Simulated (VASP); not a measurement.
# MoS2 in VASP: single point with PBEsol+D3(BJ)

Aim: the single point of MoS2 with PBEsol+D3(BJ).

All numbers are computed with VASP 6.6.1; they aren't measurements. Logs are shortened: lines on timing, memory, paths and dates and some standing lists are left out, and cuts for length are marked.

**1. The slab as given**

The cell holds a slab with vacuum, 3 atoms: a = 3.117 Å, b = 3.117 Å, c = 24.520 Å, α = 90.00°, β = 90.00°, γ = 120.00°.

The cell was built by a generator and needn't be a form met in nature.

**2. Single point, PBEsol+D3(BJ)**

File INCAR:

```
PREC = Accurate ; ENCUT = 520
EDIFF = 1E-6 ; ISMEAR = 0
SIGMA = 0.04 ; LREAL = False
LASPH = True ; NELM = 100
ALGO = Normal ; ISIF = 2
LWAVE = False ; LCHARG = False
LDIPOL = True ; IDIPOL = 3
DIPOL = 0.5 0.5 0.379 ; GGA = PS
IVDW = 12 ; NBANDS = 20
```

File KPOINTS:

```
Automatic mesh
0
Gamma
  12 12 1
```

File POSCAR:

```
MoS2
1.0
    3.1167683036      0.0000000000      0.0000000000
   -1.5583841518      2.6992005287      0.0000000000
    0.0000000000      0.0000000000     24.5200000000
S Mo
2 1
Direct
    0.6666666667      0.3333333333      0.3151632253
    0.6666666667      0.3333333333      0.4425077278
    0.3333333333      0.6666666667      0.3789647097
```

Potentials or basis: VASP PAW PBE potentials, release 64 (S, Mo_sv).

Run with:

```bash
cat potpaw_PBE.64/S/POTCAR potpaw_PBE.64/Mo_sv/POTCAR > POTCAR
mpirun -np 1 vasp_std > vasp.out
```

OUTCAR:

```text
PREC = Accurate
   ENCUT = 520
   EDIFF = 1E-6
   ISMEAR = 0
   LREAL = False
   LASPH = True
   NELM = 100
   ISIF = 2
   GGA = PS
   IVDW = 12
 IVDW          = 12

 ion  position               nearest neighbor table
   1  0.667  0.333  0.315-   3 2.38   3 2.38   3 2.38
   2  0.667  0.333  0.443-   3 2.38   3 2.38   3 2.38
   3  0.333  0.667  0.379-   2 2.38   2 2.38   2 2.38   1 2.38   1 2.38   1 2.38

  LATTYP: Found a hexagonal cell.
 ALAT       =     3.1167683036
 C/A-ratio  =     7.8671231261

  Lattice vectors:

 A1 = (   3.1167683036,   0.0000000000,   0.0000000000)
 A2 = (  -1.5583841518,   2.6992005287,   0.0000000000)
 A3 = (   0.0000000000,   0.0000000000,  24.5200000000)

Analysis of symmetry for initial positions (statically):
=====================================================================
 Subroutine PRICEL returns:
 Original cell was already a primitive cell.

 Routine SETGRP: Setting up the symmetry group for a
 hexagonal supercell.

 Subroutine GETGRP returns: Found  6 space group operations
 (whereof  6 operations were pure point group operations)
 out of a pool of 24 trial point group operations.

The static configuration has the point symmetry C_3v.

Analysis of symmetry for dynamics (positions and initial velocities):
=====================================================================
 Subroutine PRICEL returns:
 Original cell was already a primitive cell.

 Routine SETGRP: Setting up the symmetry group for a
 hexagonal supercell.

 Subroutine GETGRP returns: Found  6 space group operations
 (whereof  6 operations were pure point group operations)
 out of a pool of 24 trial point group operations.

The dynamic configuration has the point symmetry C_3v.

 Subroutine INISYM returns: Found  6 space group operations
 (whereof  6 operations are pure point group operations),
 and found     1 'primitive' translations

----------------------------------------------------------------------------------------

                                     Primitive cell

  volume of cell :     206.2814

  direct lattice vectors                    reciprocal lattice vectors
     3.116768304  0.000000000  0.000000000     0.320845152  0.185240035  0.000000000
    -1.558384152  2.699200529  0.000000000     0.000000000  0.370480070  0.000000000
     0.000000000  0.000000000 24.520000000     0.000000000  0.000000000  0.040783034

  length of vectors
     3.116768304  3.116768304 24.520000000     0.370480070  0.370480070  0.040783034

  position of ions in fractional coordinates (direct lattice)
     0.666666667  0.333333333  0.315163225
     0.666666667  0.333333333  0.442507728
     0.333333333  0.666666667  0.378964710

  ion indices of the primitive-cell ions
   primitive index   ion index
                 1           1
                 2           2
                 3           3

----------------------------------------------------------------------------------------

 KPOINTS: Automatic mesh

Automatic generation of k-mesh.
 Grid dimensions read from file:
 generate k-points for:   12   12    1

 Generating k-lattice:

  Cartesian coordinates                     Fractional coordinates (reciprocal lattice)
     0.026737096  0.015436670  0.000000000     0.083333333  0.000000000  0.000000000
     0.000000000  0.030873339  0.000000000     0.000000000  0.083333333  0.000000000
     0.000000000  0.000000000  0.040783034     0.000000000  0.000000000  1.000000000

  Length of vectors
     0.030873339  0.030873339  0.040783034

  Shift w.r.t. Gamma in fractional coordinates (k-lattice)
     0.000000000  0.000000000  0.000000000

 Subroutine IBZKPT returns following result:
 ===========================================

 Found     19 irreducible k-points:

 Following reciprocal coordinates:
            Coordinates               Weight
  0.000000  0.000000  0.000000      1.000000
  0.083333  0.000000  0.000000      6.000000
  0.166667  0.000000  0.000000      6.000000
  0.250000  0.000000  0.000000      6.000000
  0.333333 -0.000000  0.000000      6.000000
  0.416667  0.000000  0.000000      6.000000
[... 11 lines left out ...]
  0.333333  0.250000  0.000000     12.000000
  0.333333  0.333333  0.000000      2.000000
   k-points           NKPTS =     19   k-points in BZ     NKDIM =     19   number of bands    NBANDS=     20
   number of dos      NEDOS =    301   number of ions     NIONS =      3
   total plane-waves  NPLWV = 110592
   dimension x,y,z NGX =    24 NGY =   24 NGZ =  192
   dimension x,y,z NGXF=    48 NGYF=   48 NGZF=  384
   ions per type =               2   1
   NGX,Y,Z   is equivalent  to a cutoff of  12.80, 12.80, 13.02 a.u.
   NGXF,Y,Z  is equivalent  to a cutoff of  25.60, 25.60, 26.04 a.u.
 SYSTEM =  unknown system
   PREC   = accura    normal or accurate (medium, high low for compatibility)
   ISTART =      0    job   : 0-new  1-cont  2-samecut
   ICHARG =      2    charge: 1-file 2-atom 10-const
   ISPIN  =      1    spin polarized calculation?
   LNONCOLLINEAR =      F non collinear calculations
   LSORBIT =      F    spin-orbit coupling
   LASPH  =      T    aspherical Exc in radial PAW
   ENCUT  =  520.0 eV  38.22 Ry    6.18 a.u.   5.80  5.80 45.59*2*pi/ulx,y,z
   NELM   =    100;   NELMIN=  2; NELMDL= -5     # of ELM steps
   EDIFF  = 0.1E-05   stopping-criterion for ELM
   LREAL  =      F    real-space projection
   EDIFFG = 0.1E-04   stopping-criterion for IOM
   NSW    =      0    number of steps for IOM
   IBRION =     -1    ionic relax: 0-MD 1-quasi-New 2-CG
   NFREE  =      0    steps in history (QN), initial steepest desc. (CG)
   ISIF   =      2    stress and relaxation
   ISYM   =      2    0-nonsym 1-usesym 2-fastsym
   POTIM  = 0.5000    time-step for ionic-motion
   TEBEG  =    0.0;   TEEND  =   0.0 temperature during run
   PSTRESS=    0.0 pullay stress
   NELECT =      26.0000    total number of electrons
   NUPDOWN=      -1.0000    fix difference up-down
   EMIN   =  10.00;   EMAX   =-10.00  energy-range for DOS
   EFERMI =   0.00;   METHOD = LEGACY
   ISMEAR =     0;   SIGMA  =   0.04  broadening in eV -4-tet -1-fermi 0-gaus
   EFERMI_NEDOS =   21; number of points for ismear=-14 and -15
   IALGO  =     38    algorithm
   IMIX   =      4    mixing-type and parameters
     AMIX     =   0.40;   BMIX     =  1.00
     AMIX_MAG =   1.60;   BMIX_MAG =  1.00
  volume/ion in A,a.u.               =      68.76       464.02
  Fermi-wavevector in a.u.,A,eV,Ry     =   0.820816  1.551118  9.166778  0.673739
  Thomas-Fermi vector in A             =   1.931865
   LORBIT       =      0    0 simple, 1 ext, 2 COOP (PROOUT), +10 PAW based schemes
   GGA     = PS    functional components
   LHFCALC =     F    Hartree Fock is set to
   AEXX    =    0.0000 exact exchange contribution
   IVDW    =    12    specifies the selected vdW correction
   LEPSILON=     F    determine dielectric tensor
   LRPA    =     F    only Hartree local field effects (RPA)
 non-spin polarized calculation
 Gauss-broadening in eV      SIGMA  =   0.04
  energy-cutoff  :      520.00
  volume of cell :      206.28
 maximum number of plane-waves:      5584
 NGX is ok and might be reduce to    24
   NGX = 11   NGY = 11   NGZ = 91

 dipolmoment           0.000000      0.000000     -0.000035 electrons x Angstroem

 number of electron      26.0000000 magnetization

 dipolmoment           0.000000      0.000000      0.000245 electrons x Angstroem

 Free energy of the ion-electron system (eV)
  ---------------------------------------------------
  ext. energy  EPLUGINS =         0.00000000
  ---------------------------------------------------
  free energy    TOTEN  =       -23.41860124 eV

  energy without entropy =      -23.41860124  energy(sigma->0) =      -23.41860124

 E-fermi :  -2.2899     XC(G=0):  -3.1929

 val. band max:       -2.6286579922   @ k =   0.3333   0.3333   0.0000
 cond. band min:      -0.7325074358   @ k =   0.3333   0.3333   0.0000
 fundamental gap:      1.8961505564
 Fermi energy:        -2.2898655341

 k-point     1 :       0.0000    0.0000    0.0000
  band No.  band energies     occupation
      1     -63.3073      2.00000
      2     -37.5389      2.00000
      3     -37.2430      2.00000
      4     -37.2430      2.00000
      5     -16.9402      2.00000
      6     -15.5724      2.00000
[... 12 lines left out ...]
     19       2.9971      0.00000
     20       3.4703      0.00000

 k-point     2 :       0.0833    0.0000    0.0000
  band No.  band energies     occupation
      1     -63.3039      2.00000
      2     -37.5325      2.00000
      3     -37.2753      2.00000
      4     -37.2502      2.00000
      5     -16.8268      2.00000
      6     -15.5256      2.00000
[... 12 lines left out ...]
     19       3.1393      0.00000
     20       3.6330      0.00000

 k-point     3 :       0.1667    0.0000    0.0000
  band No.  band energies     occupation
      1     -63.2947      2.00000
      2     -37.5149      2.00000
      3     -37.3629      2.00000
      4     -37.2701      2.00000
      5     -16.5036      2.00000
      6     -15.3925      2.00000
[... 12 lines left out ...]
     19       3.5547      0.00000
     20       4.0630      0.00000

 k-point     4 :       0.2500    0.0000    0.0000
  band No.  band energies     occupation
      1     -63.2822      2.00000
      2     -37.4908      2.00000
      3     -37.4806      2.00000
      4     -37.2971      2.00000
      5     -16.0226      2.00000
      6     -15.1960      2.00000
[... 314 lines left out ...]
 k-point    18 :       0.3333    0.2500    0.0000
  band No.  band energies     occupation
      1     -63.2523      2.00000
      2     -37.6300      2.00000
      3     -37.4869      2.00000
      4     -37.4336      2.00000
      5     -14.6100      2.00000
      6     -14.5890      2.00000
[... 12 lines left out ...]
     19       5.7032      0.00000
     20       6.7699      0.00000

 k-point    19 :       0.3333    0.3333    0.0000
  band No.  band energies     occupation
      1     -63.2506      2.00000
      2     -37.5947      2.00000
      3     -37.5418      2.00000
      4     -37.4303      2.00000
      5     -14.5443      2.00000
      6     -14.5146      2.00000
[... 12 lines left out ...]
     19       5.0021      0.00000
     20       7.0602      0.00000

------------------------ aborting loop because EDIFF is reached ----------------------------------------

 vacuum level on the upper side and lower side of the slab       (xc-potential included)        -0.005        -0.010

 Edisp (eV)   -0.75036

 E8    (eV) :    -0.4920

  FORCE on cell =-STRESS in cart. coord.  units (eV):
  Direction    XX          YY          ZZ          XY          YZ          ZX
  --------------------------------------------------------------------------------------
  -------------------------------------------------------------------------------------
  Total       0.05774     0.05774     0.15159     0.00000     0.00000     0.00000
  in kB       0.44850     0.44850     1.17735     0.00000     0.00000     0.00000
  external pressure =        0.69 kB  Pullay stress =        0.00 kB

 VOLUME and BASIS-vectors are now :
 -----------------------------------------------------------------------------
  energy-cutoff  :      520.00
  volume of cell :      206.28
      direct lattice vectors                 reciprocal lattice vectors
     3.116768304  0.000000000  0.000000000     0.320845152  0.185240035  0.000000000
    -1.558384152  2.699200529  0.000000000     0.000000000  0.370480070  0.000000000
     0.000000000  0.000000000 24.520000000     0.000000000  0.000000000  0.040783034

 POSITION                                       TOTAL-FORCE (eV/Angst)
 -----------------------------------------------------------------------------------
      1.55838      0.89973      7.72780         0.000000     -0.000000     -0.005498
      1.55838      0.89973     10.85029        -0.000000     -0.000000      0.108158
     -0.00000      1.79947      9.29221        -0.000000      0.000000     -0.102660
 -----------------------------------------------------------------------------------
    total drift:                                0.000000     -0.000000     -0.000072

  FREE ENERGIE OF THE ION-ELECTRON SYSTEM (eV)
  ---------------------------------------------------
  free  energy   TOTEN  =       -24.1689572712 eV

  energy  without entropy=      -24.1689572712  energy(sigma->0) =      -24.16895727

 vacuum level on the upper side and lower side of the slab         3.279         3.274
```

Run time: 64 s. Hardware: 1 thread of AMD EPYC 9R45 (Zen 5), shared host; peak memory 0.32 GiB.

Results:

- Free energy: -24.1690 eV
- Largest force: 0.108 eV/Å
- Band gap on the k mesh: 1.90 eV, direct
- Dispersion energy per atom: -0.250 eV

Forces in eV/Å, atoms in the order of the input:
```
S    0.000  0.000 -0.005
S    0.000  0.000  0.108
Mo   0.000  0.000 -0.103
```

Caveat: the PAW data sets were made with another functional, which shifts forces and pressure a little.
